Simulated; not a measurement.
**Na started on a Si site and Na started on a Si site, 4.40 Å apart on the ideal sites in α-quartz SiO2, 72 atoms, charge 0**

Computed with an electronic-structure code, DFT, PBEsol, PAW, plane waves.

Command:

```sh
dft run in.yaml --threads 8 --pin off --max-ram 118750MiB --runs-dir r --events-out ev --progress --plain --backend cuda --devices 0, --max-vram 170GiB
```

The input less its lattice and atoms (starting moments on atoms near the defect: 4 μB in all):

```yaml
crystal:
  symmetry: { detect: false }
kpoints:
  mp_grid: { grid: [1, 1, 1], shift: [0.25, 0.25, 0.25] }
hamiltonian:
  xc: pbesol
magnetization:
  spin_polarized: true
scf:
  occupations: { method: fermi_dirac, width: 0.01 }
relax:
  f_tol: 0.03
  max_steps: 80
  escape_saddle: false
  adjacent_minimum: "off"
output:
  forces: true
  eigenvalues: true
  populations: true
```

Start:

```xyz
72
Lattice="9.9016 0.0000 0.0000 -4.9508 8.5751 0.0000 0.0000 0.0000 10.8859" Properties=species:S:1:pos:R:3 pbc="T T T"
Na    2.3571    0.0171    1.8330
Na    1.2687    2.2362    5.4338
Si    2.3369    0.0238    7.2511
Si   -0.1740    4.2538    1.8248
Si   -0.1500    4.2933    7.3144
Si    2.3328    8.5486    1.8369
Si    2.3127    8.5646    7.2569
Si    4.8287    4.2718    1.7842
Si    4.7929    4.2623    7.2378
Si   -1.1662    2.0468    3.6506
Si    8.7177    2.0126    9.0688
Si    6.2651    6.2900    3.6617
Si   -3.6357    6.3137    9.0673
Si    3.8159    2.0277    3.6198
Si    3.8167    2.0379    9.0799
Si    1.3151    6.3029    3.6132
Si    1.3152    6.2965    9.0781
Si    1.3290    2.2799    0.0383
Si   -1.1906    6.5383    0.0478
Si   -1.1753    6.5605    5.4518
Si    6.2544    2.2933   10.8744
Si    6.2721    2.2979    5.4412
Si    3.7492    6.5645    0.0069
Si    3.7925    6.5587    5.4281
O     1.3472    1.1309    1.1422
O     1.4300    1.1493    6.5877
O    -1.1047    5.4376    1.1393
O    -1.1117    5.4437    6.6626
O     6.3399    1.1920    1.1567
O     6.3436    1.1467    6.5974
O     3.8770    5.4128    1.1673
O     3.8380    5.4347    6.5934
O     3.2433    0.6213    2.9791
O     3.2876    0.6533    8.4341
O     0.7687    4.9404    2.9787
O     0.8111    4.9165    8.4042
O     8.2093    0.6527    2.9802
O     8.2337    0.5825    8.4508
O     5.7341    4.9189    2.9819
O     5.7445    4.9116    8.4396
O     2.7434    2.5405    4.8116
O     2.7606    2.5530   10.2361
O     0.3286    6.8214    4.7817
O     0.2859    6.8046   10.2406
O     7.7302    2.5198    4.7853
O     7.7030    2.4939   10.2429
O     5.2439    6.8018    4.7849
O     5.2132    6.8035   10.2533
O     0.2960    1.7456    4.3106
O     0.2813    1.7413    9.7351
O    -2.1128    6.0891    4.2316
O    -2.1822    6.0568    9.7120
O     5.2693    1.7912    4.2516
O     5.2375    1.7786    9.7175
O     2.7788    6.0582    4.2786
O     2.7488    6.0967    9.7156
O    -1.1158    3.1261    2.4897
O    -1.0881    3.1514    7.8975
O    -3.5796    7.4456    2.4778
O    -3.5907    7.4173    7.9090
O     3.8543    3.1477    2.4775
O     3.8443    3.1653    7.9167
O     1.3845    7.4583    2.4496
O     1.3919    7.4394    7.9035
O     0.7681    3.6394    0.6587
O     0.8015    3.6689    6.0953
O    -1.6557    7.9259    0.6375
O    -1.6691    7.9758    6.1234
O     5.7369    3.6562    0.6604
O     5.7474    3.6795    6.0607
O     3.2509    7.9384    0.6570
O     3.2660    7.9232    6.1175
```

Steps:

| step | energy less the first (eV) | largest force component (eV/Å) |
| --- | --- | --- |
| start | 0.000 | 9.439 |
| 1 | -7.031 | 5.592 |
| 2 | -11.949 | 2.258 |
| 3 | -13.995 | 0.885 |
| 4 | -14.874 | 0.716 |
| 5 | -15.370 | 0.373 |
| 6 | -15.549 | 0.239 |
| 7 | -15.667 | 0.193 |
| 8 | -15.697 | 0.106 |
| 9 | -15.734 | 0.197 |
| 10 | -15.760 | 0.151 |
| 11 | -15.783 | 0.143 |
| 12 | -15.801 | 0.073 |
| 13 | -15.816 | 0.083 |
| 14 | -15.828 | 0.105 |
| 15 | -15.842 | 0.158 |
| 16 | -15.854 | 0.121 |
| 17 | -15.871 | 0.175 |
| 18 | -15.885 | 0.203 |
| 19 | -15.925 | 0.272 |
| 20 | -15.964 | 0.137 |
| 21 | -15.996 | 0.246 |
| 22 | -16.035 | 0.388 |
| 23 | -16.087 | 0.269 |
| 24 | -16.103 | 0.235 |
| 25 | -16.119 | 0.294 |
| 26 | -16.163 | 0.232 |
| 27 | -16.192 | 0.276 |
| 28 | -16.214 | 0.174 |
| 29 | -16.238 | 0.152 |
| 30 | -16.284 | 0.184 |
| 31 | -16.312 | 0.087 |
| 32 | -16.315 | 0.044 |
| 33 | -16.319 | 0.017 |

End:

```xyz
72
Lattice="9.9016 0.0000 0.0000 -4.9508 8.5751 0.0000 0.0000 0.0000 10.8859" Properties=species:S:1:pos:R:3 pbc="T T T"
Na    1.0177    0.4030    3.1358
Na    2.3112    2.8157    5.3677
Si   -2.6760    8.5666    7.3004
Si   -0.1723    4.4840    1.7567
Si   -0.3062    4.4529    7.3427
Si    7.5303    0.0909    1.9678
Si    2.3707    8.5410    7.2268
Si    4.8739    4.0913    1.7510
Si    4.9193    4.2051    7.2514
Si   -1.0554    2.3557    3.6750
Si   -1.0985    2.0078    8.9596
Si    6.2056    6.0881    3.4862
Si    6.1240    6.2598    9.0402
Si    4.2180    1.4503    3.1239
Si    3.8009    1.9989    9.1156
Si    1.3461    6.3208    3.7382
Si    1.0079    6.5419    9.2586
Si    1.2933    2.4085   10.8049
Si   -1.4297    6.8445    0.1417
Si   -1.2801    6.5531    5.4117
Si    6.3632    2.2067   10.8799
Si    6.3282    2.2091    5.3551
Si    3.6325    6.4403    0.1087
Si    3.8042    6.4510    5.4508
O     1.2826    1.4451    1.2214
O     1.4159    1.2413    6.7226
O    -1.0825    5.6739    1.1848
O    -1.3547    5.4215    6.5727
O     6.5167    1.1140    1.2009
O     6.3825    1.0967    6.5374
O     3.8735    5.2253    1.1648
O     4.0132    5.4221    6.6868
O    -0.6817    8.5142    2.4377
O     3.2119    0.6125    8.4992
O     0.8904    5.0869    2.8094
O     0.3411    5.1865    8.6515
O     8.5305    0.8969    2.9725
O     8.3404    0.6069    8.3050
O     5.6486    4.6044    3.0930
O     5.9556    4.7892    8.3476
O     2.9093    1.1345    3.9772
O     2.7868    2.6345   10.2125
O     0.2198    6.7508    4.8239
O    -0.0739    7.2852   10.2287
O     7.7963    2.6507    4.8642
O     7.7945    2.3945   10.1692
O     5.1660    6.7424    4.6016
O     4.8336    6.5890    9.9394
O     0.4342    2.3530    4.2837
O     0.3941    1.8579    9.5664
O    -2.2428    6.0673    4.1964
O    -2.4516    6.2262    9.9447
O     5.5355    1.6526    4.0605
O     5.2393    1.7068    9.8115
O     2.6954    5.7818    4.4721
O     2.2823    6.1161   10.1543
O    -1.1900    3.4543    2.4801
O    -1.1655    3.1771    7.8458
O    -3.7395    6.9905    2.1303
O    -3.6285    7.3920    7.8953
O     4.0379    2.7606    2.1776
O     3.9513    3.0829    7.9097
O     1.7285    7.6163    2.8470
O     1.4162    7.4911    8.0093
O     0.6456    3.7717    0.5383
O     0.9316    4.1106    6.3599
O    -2.1296    8.1397    0.9335
O    -1.7447    7.9299    6.1282
O     5.9324    3.6501    0.5997
O     5.6121    3.5327    5.9551
O     3.4650    7.8574    0.8819
O     3.2393    7.8427    6.0471
```

The calculation finished and met its thresholds.

Time: 30 s of wall time on one NVIDIA GB200 with 8 processor threads, on a host shared with other runs; peak host memory 1.9 GiB.

(1) How much energy did the relaxation gain, and which atom moved most?

The moment started at 4 μB and ended at 6.0 μB; no other spin state is shown. The one k point has no symmetry partners, which can distort the end along one axis.

Results:

(1) 16.32 eV in 33 steps, from a start with small random displacements; atom 1 (Na) moved 1.91 Å, the median atom 0.22 Å (drift of the whole cell removed).
